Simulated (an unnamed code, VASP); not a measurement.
**One calculation of SiS4, two programs**

```xyz
5
Lattice="-2.9752 2.9752 2.9752 2.9752 -2.9752 2.9752 2.9752 2.9752 -2.9752" Properties=species:S:1:pos:R:3 pbc="T T T"
Si    0.0000    0.0000    0.0000
S     1.2451    1.2451    1.2451
S    -1.7302    1.7302    1.7302
S     1.7302    1.7302   -1.7302
S     1.7302   -1.7302    1.7302
```

Alike in both runs: functional PBE; k mesh 4 × 4 × 4; occupations gaussian, width 0.1 eV; no spin polarisation.

The unnamed code relaxed the structure, and its values are those at the end. VASP's run is a single point on that final structure, the one shown.

```csv
,VASP,unnamed code
version,VASP 6.6.1,unnamed code
potentials or method,"VASP PAW PBE potentials, release 64 (Si, S)","scalar-relativistic, plane waves, PAW"
plane-wave cutoff (eV),520,420
valence electrons in the cell,28,28
```

```tsv
	VASP	unnamed code	unnamed code less VASP
gap on the k mesh at the Fermi level (eV)	none	none	-
pressure (GPa)	0.0	0.2	+0.17
rms of the force components (eV/Å)	0.011	0.008	-0.0023
```

A gap of «none» marks a metal or a gap that the smearing closes. With one functional, cell and mesh, what is left measures potentials, basis and numerics.

Caveats: the k mesh is coarse (spacing up to 0.37 Å⁻¹), so the values aren't converged.
